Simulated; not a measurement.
The calculation used DFT PBE, scalar-relativistic, plane waves, PAW. Settings: cutoff 420 eV, Γ-centred meshes spaced at most about 0.3 Å⁻¹ (2π included), Gaussian smearing. No spin polarisation.

Each guess is relaxed in cell and atoms at zero pressure, on a coarse mesh first where it starts far from rest and then on a converged one. The steps can't lower the symmetry of the start, but it can rise. Energies are static (0 K, no zero-point motion).

Two unrelaxed guesses for Si3GeC4:

Guess 1.

Space group P-43m (No. 215). a = 4.879 Å, b = 4.879 Å, c = 4.879 Å, α = 90.00°, β = 90.00°, γ = 90.00°
```tsv
atom	site	symmetry	x	y	z
Si	3c	-42.m	0.0000	0.5000	0.5000
Ge	1a	-43m	0.0000	0.0000	0.0000
C	4e	.3m	0.2500	0.2500	0.7500
```

Guess 2.

Space group P-43m (No. 215). a = 4.879 Å, b = 4.879 Å, c = 4.879 Å, α = 90.00°, β = 90.00°, γ = 90.00°
```csv
atom,site,symmetry,x,y,z
Si,3d,-42.m,0.0000,0.5000,0.0000
Ge,1b,-43m,0.5000,0.5000,0.5000
C,4e,.3m,0.2500,0.7500,0.7500
```

Question: Where do they end, and which end is lower?

Answer: Both fall into one structure. Guess 1: P-43m at 14.5 Å³/atom → P-43m at 10.9 Å³/atom; Guess 2: P-43m at 14.5 Å³/atom → P-43m at 10.9 Å³/atom. Conventional cell: a = 4.435 Å. Si is surrounded by 4 C at 1.90 Å; around Ge lie 4 C at 1.98 Å; around C lie 3 Si at 1.90 Å and 1 Ge at 1.98 Å.

```cif
data_structure
_symmetry_space_group_name_H-M 'P-43m'
_symmetry_Int_Tables_number 215
_cell_length_a 4.4354
_cell_length_b 4.4354
_cell_length_c 4.4354
_cell_angle_alpha 90.000
_cell_angle_beta 90.000
_cell_angle_gamma 90.000
_cell_volume 87.26
loop_
_atom_site_label
_atom_site_type_symbol
_atom_site_symmetry_multiplicity
_atom_site_Wyckoff_symbol
_atom_site_fract_x
_atom_site_fract_y
_atom_site_fract_z
_atom_site_occupancy
Si1 Si 3 d 0.00000 0.50000 0.00000 1
Ge1 Ge 1 b 0.50000 0.50000 0.50000 1
C1 C 4 e 0.24285 0.75715 0.75715 1
```

Ends held by symmetry can be saddle points.
